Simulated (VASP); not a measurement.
# MgO: O into a neighbouring O vacancy, part 2 of 6

How hard is this move in MgO: O into a neighbouring O vacancy? Both ends are relaxed first, then a band of images between them. The start is a computed cell from the Materials Project.

VASP 6.6.1; PBEsol; plane waves and PAW (Mg, O).

So far. Step 2 (Relax the host): The run ended after 2 ionic steps, 0.001 eV below its first step, once forces and stress met EDIFFG = -0.02.

## (3) Relax the start

System of this step: Mg27O26. The cell holds 53 atoms: 27 Mg and 26 O. Its edges and angles: a = 8.933 Å, b = 8.933 Å, c = 8.933 Å, α = 60.0°, β = 60.0°, γ = 60.0°. It derives from MgO. Nearest the centre at fractional (0.167, 0.167, 0.333): Mg11 at 1.44 Å, O28 at 1.47 Å, Mg5 at 1.48 Å, O36 at 2.54 Å, O34 at 2.56 Å, Mg14 at 2.56 Å, Mg3 at 2.57 Å, Mg2 at 2.57 Å. The cell carries charge +2.

A path needs two true minima; the start is relaxed with symmetry off.

This cell carries charge +2, set by NELECT and balanced by a uniform background.

File INCAR:

```
SYSTEM = Mg27O26
PREC = Normal
ENCUT = 400
EDIFF = 1E-05
NELM = 120
ISMEAR = 0
SIGMA = 0.05
LREAL = Auto
ALGO = Fast
GGA = PS
NELECT = 208
NBANDS = 144
LORBIT = 11
LWAVE = .FALSE.
LCHARG = .FALSE.
KPAR = 6
LASPH = .TRUE.
IBRION = 2
NSW = 60
ISIF = 2
EDIFFG = -0.05
POTIM = 0.4
MAXMIX = 40
ISYM = 0
```

File POSCAR:

```
Mg27O26
1.0
    0.0000000000      6.3167374278      6.3167374278
    6.3167374278      0.0000000000      6.3167374278
    6.3167374278      6.3167374278      0.0000000000
Mg O
27 26
Direct
    0.0012767208     -0.0002304938      0.0013246795
    0.0042029413     -0.0027896340      0.3319969220
    0.0023471670     -0.0011928610      0.6661594309
    0.0004448542      0.3346194771     -0.0003548640
    0.0001447343      0.3316621170      0.3326727950
   -0.0013481340      0.3337554932      0.6681405685
    0.0008435659      0.6658488805     -0.0016578857
    0.0040786736      0.6657754750      0.3333519135
    0.0010248600      0.6650884448      0.6596608291
    0.3346839599     -0.0006625437     -0.0006741919
    0.3276223716      0.0045153919      0.3355234243
    0.3321729158      0.0032598030      0.6698746697
    0.3318031066      0.3353937855     -0.0036878948
    0.3301361246      0.3343673156      0.3326445105
    0.3317961823      0.3345593427      0.6652125532
    0.3324370028      0.6659599809      0.0010090034
    0.3343121094      0.6667037577      0.3351761623
    0.3349931181      0.6634192268      0.6673234331
    0.6650258183      0.0045362266     -0.0017526358
    0.6642246071      0.0014481937      0.3318216148
    0.6654579746     -0.0019011035      0.6687390684
    0.6679967963      0.3305253850     -0.0006982068
    0.6648860427      0.3298935809      0.3375187416
    0.6677316659      0.3313263072      0.6694791343
    0.6695423679      0.6645934257     -0.0004939532
    0.6623560284      0.6662855847      0.3365509526
    0.6673624475      0.6684257096      0.6645593087
    0.1618862794      0.1676629389      0.4996168064
    0.1653301106      0.1659760897      0.8368221556
    0.1681152415      0.5000344830      0.1666288630
    0.1655354104      0.5008310116      0.5019433389
    0.1651844721      0.4943555591      0.8381582117
    0.1646819498      0.8308051225      0.1687558682
    0.1664740834      0.8362565820      0.4981305030
    0.1698543707      0.8340047215      0.8322642965
    0.4956101241      0.1662619199      0.1682838418
    0.4959579747      0.1685285636      0.5036896529
    0.5008176275      0.1685470847      0.8319096608
    0.4988368072      0.4989006966      0.1678733933
    0.4986740855      0.5034342480      0.4980524945
    0.4912694602      0.5009219860      0.8372364253
    0.5014724282      0.8286917854      0.1732613708
    0.5015814226      0.8290900252      0.5002833658
    0.5010921937      0.8339255600      0.8311389330
    0.8341354118      0.1653056501      0.1667444184
    0.8326596393      0.1643312134      0.4996610629
    0.8298136752      0.1667260120      0.8332946157
    0.8308572955      0.5023053737      0.1689743131
    0.8314954719      0.5011142747      0.5005053476
    0.8312720958      0.4983906821      0.8362887534
    0.8294074831      0.8339154354      0.1687230868
    0.8367167729      0.8351022378      0.4953800190
    0.8320633540      0.8278345514      0.8351101435
```

File KPOINTS:

```
Automatic mesh
0
Gamma
2 2 2
0 0 0
```

The projector-augmented-wave data sets are Mg and O (PBE family, release 64).

The run is started by

```
mpirun -np 6 vasp_std
```

The log of the run:

```text
[banner, memory and clock lines left out]
running    6 mpi-ranks, on    1 nodes
 distrk:  each k-point on    1 cores,    6 groups
 distr:  one band on    1 cores,    1 groups

 POSCAR found type information on POSCAR MgO
 POSCAR found :  2 types and      53 ions
 [... a notice as in an earlier step ...]

 [... a notice as in an earlier step ...]

 LDA part: xc-table for (Slater+PW92), standard interpolation
 POSCAR, INCAR and KPOINTS ok, starting setup
 FFT: planning ... GRIDC
 FFT: planning ... GRID_SOFT
 FFT: planning ... GRID
 WAVECAR not read
 entering main loop
       N       E                     dE             d eps       ncg     rms          rms(c)
DAV:   1     0.936427563155E+03    0.93643E+03   -0.87644E+04  2368   0.107E+03
DAV:   2    -0.294808947418E+03   -0.12312E+04   -0.11945E+04  2800   0.263E+02
DAV:   3    -0.371666097605E+03   -0.76857E+02   -0.76432E+02  2840   0.689E+01
DAV:   4    -0.372352965014E+03   -0.68687E+00   -0.68564E+00  2768   0.715E+00
DAV:   5    -0.372361049473E+03   -0.80845E-02   -0.80787E-02  2784   0.707E-01BRMIX: very serious problems
 the old and the new charge density differ
 old charge density:   210.00000 new  208.00000
BRMIX: very serious problems
 the old and the new charge density differ
 old charge density:   210.00000 new  208.00000
BRMIX: very serious problems
 the old and the new charge density differ
 old charge density:   210.00000 new  208.00000
BRMIX: very serious problems
 the old and the new charge density differ
 old charge density:   210.00000 new  208.00000
BRMIX: very serious problems
 the old and the new charge density differ
 old charge density:   210.00000 new  208.00000
BRMIX: very serious problems
 the old and the new charge density differ
 old charge density:   210.00000 new  208.00000
    0.333E+01
RMM:   6    -0.335727959419E+03    0.36633E+02   -0.13121E+02  2304   0.245E+01    0.109E+01
RMM:   7    -0.335167867304E+03    0.56009E+00   -0.79258E+00  2304   0.553E+00    0.732E+00
RMM:   8    -0.334666126550E+03    0.50174E+00   -0.16865E+00  2304   0.405E+00    0.117E+00
RMM:   9    -0.334635715421E+03    0.30411E-01   -0.12618E-01  2304   0.875E-01    0.738E-01
RMM:  10    -0.334618556093E+03    0.17159E-01   -0.12509E-01  2304   0.724E-01    0.319E-01
RMM:  11    -0.334619024115E+03   -0.46802E-03   -0.97132E-03  2304   0.222E-01    0.118E-01
RMM:  12    -0.334619523963E+03   -0.49985E-03   -0.22394E-03  2304   0.110E-01    0.698E-02
RMM:  13    -0.334619662209E+03   -0.13825E-03   -0.95089E-04  2304   0.607E-02    0.550E-02
RMM:  14    -0.334619706983E+03   -0.44774E-04   -0.16190E-04  2284   0.277E-02    0.382E-02
RMM:  15    -0.334619661845E+03    0.45138E-04   -0.35116E-05  1779   0.132E-02    0.172E-02
RMM:  16    -0.334619651901E+03    0.99442E-05   -0.14981E-05  1564   0.717E-03
   1 F= -.33461965E+03 E0= -.33461462E+03  d E =-.334620E+03
 curvature:   0.00 expect dE= 0.000E+00 dE for cont linesearch  0.000E+00
 trial: gam= 0.00000 g(F)=  0.292E+01 g(S)=  0.000E+00 ort = 0.000E+00 (trialstep = 0.100E+01)
 search vector abs. value=  0.292E+01
 bond charge predicted
       N       E                     dE             d eps       ncg     rms          rms(c)
DAV:   1    -0.336454788439E+03   -0.18351E+01   -0.14934E+02  2360   0.355E+01    0.181E+00
RMM:   2    -0.336696425152E+03   -0.24164E+00   -0.36641E+00  2304   0.521E+00    0.121E+00
RMM:   3    -0.336659117340E+03    0.37308E-01   -0.19869E-01  2304   0.136E+00    0.849E-01
RMM:   4    -0.336655328692E+03    0.37886E-02   -0.81162E-02  2304   0.711E-01    0.387E-01
RMM:   5    -0.336651059376E+03    0.42693E-02   -0.16010E-02  2304   0.281E-01    0.171E-01
RMM:   6    -0.336651205154E+03   -0.14578E-03   -0.67135E-03  2304   0.186E-01    0.956E-02
RMM:   7    -0.336651182081E+03    0.23073E-04   -0.69045E-04  2304   0.659E-02    0.865E-02
RMM:   8    -0.336651050500E+03    0.13158E-03   -0.56686E-04  2304   0.527E-02    0.268E-02
RMM:   9    -0.336651031964E+03    0.18536E-04   -0.86811E-05  2101   0.203E-02    0.208E-02
RMM:  10    -0.336651013243E+03    0.18721E-04   -0.95739E-06  1468   0.667E-03    0.165E-02
RMM:  11    -0.336650993632E+03    0.19611E-04   -0.10470E-05  1469   0.566E-03    0.121E-02
RMM:  12    -0.336650986309E+03    0.73220E-05   -0.39372E-06  1363   0.345E-03
   2 F= -.33665099E+03 E0= -.33665099E+03  d E =-.203133E+01
[...]
3 F= -.33677554E+03 E0= -.33677554E+03  d E =-.215589E+01
[...]
4 F= -.33677948E+03 E0= -.33677948E+03  d E =-.215983E+01
[...]
5 F= -.33705234E+03 E0= -.33705234E+03  d E =-.272863E+00
[...]
6 F= -.33707252E+03 E0= -.33707252E+03  d E =-.293041E+00
[...]
7 F= -.33708695E+03 E0= -.33708695E+03  d E =-.144303E-01
[...]
8 F= -.33708851E+03 E0= -.33708851E+03  d E =-.159839E-01
 curvature:  -0.87 expect dE=-0.206E-02 dE for cont linesearch -0.141E-06
 trial: gam= 0.12339 g(F)=  0.237E-02 g(S)=  0.000E+00 ort =-0.573E-04 (trialstep = 0.124E+01)
 search vector abs. value=  0.266E-02
 bond charge predicted
       N       E                     dE             d eps       ncg     rms          rms(c)
DAV:   1    -0.337090091150E+03   -0.15883E-02   -0.43083E-01  2536   0.195E+00    0.953E-02
RMM:   2    -0.337091276280E+03   -0.11851E-02   -0.10711E-02  2304   0.281E-01    0.137E-01
RMM:   3    -0.337091065123E+03    0.21116E-03   -0.57294E-04  2304   0.705E-02    0.119E-01
RMM:   4    -0.337090806561E+03    0.25856E-03   -0.80511E-04  2304   0.602E-02    0.598E-02
RMM:   5    -0.337090758432E+03    0.48129E-04   -0.24389E-04  2304   0.346E-02    0.256E-02
RMM:   6    -0.337090755135E+03    0.32966E-05   -0.42342E-05  1972   0.157E-02
   9 F= -.33709076E+03 E0= -.33709076E+03  d E =-.224832E-02
 trial-energy change:   -0.002248  1 .order   -0.002234   -0.002930   -0.001538
 step:   2.6120(harm=  2.6120)  dis= 0.00445  next Energy=  -337.091590 (dE=-0.308E-02)
 reached required accuracy - stopping structural energy minimisation
```

It took 6.4 min on 6 MPI ranks of AMD EPYC 9R45, shared host; peak memory 3.2 GiB.

From OUTCAR (step 3):

```text
NELECT = 208

 ion  position               nearest neighbor table
   1  0.001  1.000  0.001-  29 2.09  33 2.09  45 2.09  35 2.12  51 2.13  47 2.14   2 2.96  12 2.96
                            22 2.97  10 2.97  16 2.97   8 2.97   6 2.98   4 2.98  20 2.98   3 2.99
   2  0.004  0.997  0.332-  34 2.07  52 2.08  33 2.08  46 2.12  45 2.12  11 2.94   9 2.95  17 2.95
                             8 2.96   1 2.96  10 2.96   5 2.97   3 2.98   4 2.99  23 3.00  21 3.02
   3  0.002  0.999  0.666-  28 2.07  34 2.09  35 2.11  47 2.12  46 2.12  53 2.16  11 2.93   7 2.97
                             5 2.98  24 2.98  12 2.98  18 2.98   2 2.98   6 2.98  19 2.99   1 2.99
   4  0.000  0.335  1.000-  32 2.05  29 2.09  50 2.10  45 2.12  48 2.13  13 2.95  25 2.95   7 2.95
                             5 2.96   6 2.97  15 2.97   1 2.98  22 2.99  10 2.99   2 2.99   9 3.00
   5  0.000  0.332  0.333-  28 2.08  48 2.10  46 2.11  30 2.12  49 2.13  11 2.92  14 2.96   4 2.96
                             2 2.97   3 2.98  23 2.98  13 2.98   7 2.99  24 2.99   6 3.00  26 3.00
   6  0.999  0.334  0.668-  50 2.10  31 2.11  28 2.11  49 2.11  29 2.12  47 2.12   9 2.93  22 2.96
                            24 2.96  12 2.97  15 2.97   4 2.97  27 2.97   8 2.98  14 2.98   1 2.98
   7  0.001  0.666  0.998-  32 2.10  53 2.10  48 2.11  30 2.12  35 2.13  51 2.14  13 2.95   4 2.95
                            25 2.96   3 2.97  18 2.97  16 2.97   5 2.99   1 3.00   8 3.01  19 3.01
   8  0.004  0.666  0.333-  33 2.06  31 2.09  52 2.09  30 2.10  49 2.13  51 2.14   9 2.90  14 2.94
                            16 2.95   2 2.96  17 2.96   1 2.97   6 2.98  27 2.98   5 3.01   7 3.01
   9  0.001  0.665  0.660-  31 2.03  52 2.08  50 2.13  34 2.13  53 2.14  32 2.17   8 2.90   6 2.93
                            17 2.94  27 2.94   2 2.95  15 2.95  21 2.99   4 3.00  25 3.00  18 3.01
  10  0.335  0.999  0.999-  29 2.10  44 2.11  38 2.12  33 2.14  42 2.15  12 2.94  21 2.95   2 2.96
                             1 2.97  19 2.97  13 2.98  16 2.98  17 2.99  15 2.99   4 2.99  25 2.99
  11  0.328  0.005  0.336-  28 2.07  34 2.08  36 2.08  42 2.14  43 2.14   5 2.92   3 2.93   2 2.94
                            14 2.95  20 2.98  17 2.99  13 2.99  10 3.00  12 3.00  26 3.01  18 3.01
  12  0.332  0.003  0.670-  37 2.08  29 2.08  44 2.09  35 2.09  28 2.15  43 2.17  10 2.94  15 2.94
                            21 2.95   1 2.96   6 2.97   3 2.98  14 2.99  16 2.99  27 2.99  20 2.99
  13  0.332  0.335  0.996-  32 2.05  41 2.05  38 2.09  30 2.12  36 2.12  18 2.93   4 2.95   7 2.95
                            24 2.96  15 2.96  19 2.97  10 2.98  16 2.98   5 2.98  14 2.99  11 2.99
  14  0.330  0.334  0.333-  30 2.07  36 2.10  39 2.11  28 2.12  31 2.12  37 2.13   8 2.94  11 2.95
                             5 2.96  16 2.96  15 2.98  20 2.98   6 2.98  12 2.99  23 2.99  13 2.99
  15  0.332  0.335  0.665-  37 2.07  31 2.08  32 2.10  29 2.12  38 2.12  40 2.12  12 2.94  23 2.95
                             9 2.95  17 2.96  13 2.96  18 2.96   6 2.97   4 2.97  14 2.98  10 2.99
  16  0.332  0.666  0.001-  41 2.08  30 2.09  35 2.09  33 2.10  39 2.11  44 2.13   8 2.95  14 2.96
                             1 2.97   7 2.97  13 2.98  10 2.98  18 2.98  12 2.99  17 3.00  22 3.00
  17  0.334  0.667  0.335-  40 2.07  42 2.08  34 2.10  31 2.11  39 2.12  33 2.12  26 2.93   9 2.94
                             2 2.95  18 2.96  15 2.96   8 2.96  23 2.98  10 2.99  11 2.99  25 3.00
  18  0.335  0.663  0.667-  41 2.06  40 2.08  43 2.10  35 2.12  34 2.13  32 2.14  13 2.93  26 2.94
                            17 2.96  15 2.96  24 2.97   7 2.97  27 2.98  16 2.98   3 2.98  11 3.01
  19  0.665  0.005  0.998-  47 2.07  38 2.09  36 2.10  51 2.12  42 2.15  53 2.15  24 2.93  22 2.93
                            20 2.96  13 2.97  10 2.97  21 2.97   3 2.99   1 3.00  25 3.01   7 3.01
  20  0.664  0.001  0.332-  51 2.09  36 2.10  45 2.11  43 2.12  52 2.12  37 2.14  22 2.96  19 2.96
[...]
52  0.837  0.835  0.495-   9 2.08   2 2.08   8 2.09  27 2.12  20 2.12  21 2.13
  53  0.832  0.828  0.835-  25 2.06   7 2.10  21 2.10   9 2.14  19 2.15   3 2.16

 Found      8 irreducible k-points:

   k-points           NKPTS =      8   k-points in BZ     NKDIM =      8   number of bands    NBANDS=    144

   dimension x,y,z NGX =    48 NGY =   48 NGZ =   48
   dimension x,y,z NGXF=    96 NGYF=   96 NGZF=   96

   ENCUT  =  400.0 eV  29.40 Ry    5.42 a.u.  14.57 14.57 14.57*2*pi/ulx,y,z

 E-fermi :   3.1825

 k-point     1 :       0.0000    0.0000    0.0000
  band No.  band energies     occupation
    ...
    100       2.5655      2.00000
    101       2.5662      2.00000
    102       2.9322      2.00000
    103       2.9330      2.00000
    104       2.9334      2.00000
    105       5.0944      0.00000
    106       8.2334      0.00000
    107      10.0034      0.00000
    108      10.0069      0.00000
    109      10.0110      0.00000
    ...

 k-point     2 :       0.5000    0.0000    0.0000
  band No.  band energies     occupation
    ...
    100       2.3956      2.00000
    101       2.7204      2.00000
    102       2.7242      2.00000
    103       2.8123      2.00000
    104       2.8145      2.00000
    105       5.5656      0.00000
    106       8.6629      0.00000
    107       9.5078      0.00000
    108       9.9720      0.00000
    109       9.9778      0.00000
    ...

  Total      -27.9947919    -28.0155585    -28.0395139      0.0171737      0.0326118      0.0395330
  in kB      -88.9773272    -89.0433307    -89.1194695      0.0545842      0.1036518      0.1256497
  external PRESSURE =     -89.0467092 kB  Pullay stress =       0.0000000 kB

  energy-cutoff  :      400.00
  volume of cell :      504.09
      direct lattice vectors                 reciprocal lattice vectors
     0.000000000  6.316737428  6.316737428    -0.079154786  0.079154786  0.079154786
     6.316737428  0.000000000  6.316737428     0.079154786 -0.079154786  0.079154786
     6.316737428  6.316737428  0.000000000     0.079154786  0.079154786 -0.079154786

 POSITION                                       TOTAL-FORCE (eV/Angst)
 -----------------------------------------------------------------------------------
      6.31516      6.31451     12.62543        -0.016537     -0.020478     -0.008220
      8.41837      8.42138     12.44930         0.022499     -0.000958     -0.002534
     10.53069     10.52971     12.62387         0.018104      0.010815     -0.003717
      8.42509     12.45039      8.41363        -0.016171      0.012324      0.008496
      4.39604      8.41831      8.41438        -0.016350      0.009032      0.007848
      6.32545     10.51883      8.41364        -0.000993      0.005671      0.015209
      4.21451      6.31156     10.52536         0.010630     -0.006328      0.010190
      6.32177      8.41942     10.51772         0.012166      0.008245     -0.011146
      8.41893     10.51743     10.51467         0.016854      0.017346      0.001091
     12.45177      8.42675      8.42009         0.014944     -0.025316     -0.011093
      8.42940      4.39085      8.41643        -0.021594     -0.007215      0.002027
     10.52714      6.32414      8.41816        -0.019954     -0.007172     -0.004963
      8.42377      8.41770      4.38434         0.001310      0.009034     -0.002328
      4.21768      4.20868      4.20653         0.005470      0.032597      0.018428
      6.31674      6.31341      4.20719        -0.020869     -0.013183      0.011746
     10.52106      8.42275      6.32071         0.007900     -0.005914     -0.014039
      6.31434      4.21594      6.31142        -0.010909      0.000431     -0.032239
      8.42522      6.32281      6.31891        -0.006611     -0.004041     -0.005715
      6.31440      4.21228     10.52349        -0.009766      0.013641      0.022621
      8.42408      6.31993     10.51583         0.001129      0.009113     -0.000992
     10.51810      8.42275     10.51774         0.015858     -0.009524     -0.009891
      8.42292     10.51767      6.31411         0.003672      0.013824      0.015869
      4.21518      6.31422      6.30383         0.011097     -0.021153      0.010872
      6.32532      8.42171      6.31632        -0.002919     -0.006183      0.001438
     10.51970     10.52414      8.41627         0.008095     -0.018297      0.002241
      6.32748      6.32208      8.41752        -0.008117     -0.000531     -0.007506
      8.42366      8.42007      8.41820        -0.003438      0.006661     -0.009478
      4.17759      4.16655      2.09842        -0.027111      0.010262      0.003694
      6.36194      6.36145      2.09881        -0.010655     -0.016831      0.002732
      4.17335      2.10067      4.16450        -0.007767      0.017131     -0.008997
      6.32193      4.20568      4.20145         0.004860     -0.005755     -0.006110
      8.42356      6.35585      4.16160         0.000779      0.005873      0.010242
      6.35455      2.10755      6.35499         0.023478     -0.014607     -0.010331
      8.42263      4.16929      6.35418         0.002664     -0.004771     -0.005412
     10.52573      6.32024      6.31731        -0.007302      0.002409     -0.007607
      2.10976      4.16270      4.16024        -0.011694      0.025043      0.011310
      4.20954      6.31776      4.19918        -0.010065      0.016676      0.007057
      6.35568      8.42192      4.16638         0.019468      0.000975     -0.011189
[...]
-----------------------------------------------------------------------------------
    total drift:                               -0.011298      0.007205      0.054386

  FREE ENERGIE OF THE ION-ELECTRON SYSTEM (eV)
  ---------------------------------------------------
  free  energy   TOTEN  =      -337.0907551353 eV

  energy  without entropy=     -337.0907551353  energy(sigma->0) =     -337.09075514

 total charge
# of ion       s       p       d       tot
------------------------------------------
    1        0.147   0.177   0.078   0.401
    2        0.161   0.189   0.082   0.431
    3        0.147   0.177   0.078   0.401
    4        0.161   0.189   0.082   0.431
    5        0.161   0.189   0.082   0.431
    6        0.146   0.175   0.076   0.397
    7        0.147   0.177   0.078   0.401
    8        0.146   0.175   0.076   0.397
    9        0.146   0.175   0.076   0.397
   10        0.161   0.189   0.082   0.432
   11        0.161   0.189   0.082   0.431
   12        0.146   0.175   0.076   0.397
   13        0.161   0.189   0.082   0.431
   14        0.147   0.177   0.078   0.401
   15        0.147   0.177   0.078   0.401
   16        0.146   0.175   0.076   0.397
   17        0.147   0.177   0.078   0.401
   18        0.146   0.175   0.076   0.397
   19        0.147   0.177   0.078   0.401
   20        0.146   0.175   0.076   0.397
   21        0.146   0.175   0.076   0.397
   22        0.146   0.175   0.076   0.397
   23        0.147   0.177   0.078   0.401
   24        0.146   0.175   0.076   0.397
   25        0.146   0.175   0.076   0.397
   26        0.146   0.175   0.076   0.397
   27        0.150   0.189   0.086   0.425
   28        1.564   3.532   0.000   5.096
   29        1.564   3.531   0.000   5.095
   30        1.564   3.532   0.000   5.096
   31        1.562   3.544   0.000   5.106
   32        1.564   3.531   0.000   5.096
   33        1.564   3.532   0.000   5.096
   34        1.564   3.531   0.000   5.096
   35        1.562   3.544   0.000   5.106
   36        1.564   3.531   0.000   5.096
   37        1.562   3.544   0.000   5.106
[...]
--------------------------------------------------
tot         44.695  97.001   2.109 143.806

[... 1 part as in an earlier step ...]

[... 6 further parts left out ...]
```

(Continued in part 3 of 6.)

[Lines on the potential files, build, host, timing and source positions are cut from VASP's logs without a mark.]

[Logs are printed without paths, hosts, clocks, repeated set-up lines and the standing remarks that a program may print on its own settings, such as how far it seeks lower states.]

[Hosts, paths, dates, database ids (printed as entryN), source tags and the programs' standing remarks are cut or masked in the printed files.]

[Runs that stopped without an error message from VASP are left out.]
